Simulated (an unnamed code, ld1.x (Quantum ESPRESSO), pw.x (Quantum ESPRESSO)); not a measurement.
**From atom to crystal: PAW potential for beryllium (Be)**

```json
{
  "Element": "beryllium",
  "Generator": "ld1.x (Quantum ESPRESSO) 7.5",
  "Type": "PAW",
  "Functional": "PBE",
  "Relativity": "scalar-relativistic",
  "Frozen core": "[He]",
  "Valence charge": "2",
  "Reference configuration": "2s1.5 2p0.5",
  "Partial waves": "2s (bound): rcut 1.90, rcutus 2.55 bohr; 2s channel at 0.6 Ry: rcut 1.90, rcutus 2.55 bohr; 2p (bound): rcut 3.00, rcutus 4.20 bohr; 2p channel at 2.35 Ry: rcut 3.00, rcutus 4.20 bohr; 3d channel at -0.15 Ry: rcut 3.60, rcutus 4.60 bohr",
  "Local potential": "all-electron potential smoothed inside 2.45 bohr (lloc = -1)",
  "Core correction": "a·sin(br)/r model core inside 1.50 bohr",
  "Augmentation charge": "PSQ, inside the norm-conserving radii"
}
```

Atomic tests: largest excitation error: -41 meV (all-electron minus pseudo) for 2s0 2p1, out of 6 test configurations; lowest eigenvalue of the overlap operator: -0.06 (d channel); it is negative, so in a basis up to 400 Ry S is not positive definite; density cutoff estimated by the generator: 65 Ry.

Crystal test: sc Be in pw.x 7.5, no spin, 15³ k-points, Fermi–Dirac smearing 0.01 Ry, cutoffs 40/320 Ry. The lattice is a test structure that the element need not adopt, and mesh and smearing are coarse.

pw.x input:

```
&control
  calculation='scf', prefix='x', pseudo_dir='./', outdir='./tmp', tstress=.true., disk_io='low'
/
&system
  ibrav=0, nat=1, ntyp=1, ecutwfc=40, ecutrho=320, nbnd=8,
  occupations='smearing', smearing='fd', degauss=0.01
/
&electrons
  conv_thr=1e-09, mixing_beta=0.4, electron_maxstep=70
/
ATOMIC_SPECIES
Be 1.0 Be.UPF
CELL_PARAMETERS angstrom
  2.16429985 0.00000000 0.00000000
  0.00000000 2.16429985 0.00000000
  0.00000000 0.00000000 2.16429985
ATOMIC_POSITIONS crystal
Be 0.0000 0.0000 0.0000
K_POINTS automatic
15 15 15 0 0 0
```

```bash
pw.x < Be.scf.in > Be.scf.out
```

How does the run end?

Failed (cdiaghg: S matrix not positive definite). The atomic test gives a lowest overlap eigenvalue of -0.06 in the d channel. The largest radius (4.60 bohr) exceeds half the bond length (2.04 bohr), so the spheres overlap, which is one possible source of error among others. The ghost test of this file was not conclusive. Its overlap operator is not positive definite. The log shows:

```
Message from routine setup:
     using ibrav=0 with symmetry is DISCOURAGED, use correct ibrav instead
     lattice parameter (alat)  =       4.0899  a.u.
     unit-cell volume          =      68.4146 (a.u.)^3
     number of electrons       =         2.00
     number of Kohn-Sham states=            8
     kinetic-energy cutoff     =      40.0000  Ry
     charge density cutoff     =     320.0000  Ry
     scf convergence threshold =      1.0E-09
     Exchange-correlation= SLA  PW   PBX  PBC
     number of k points=   120  Fermi-Dirac smearing, width (Ry)=  0.0100
     iteration #  1     ecut=    40.00 Ry     beta= 0.40
     Error in routine cdiaghg (32):
     S matrix not positive definite
```
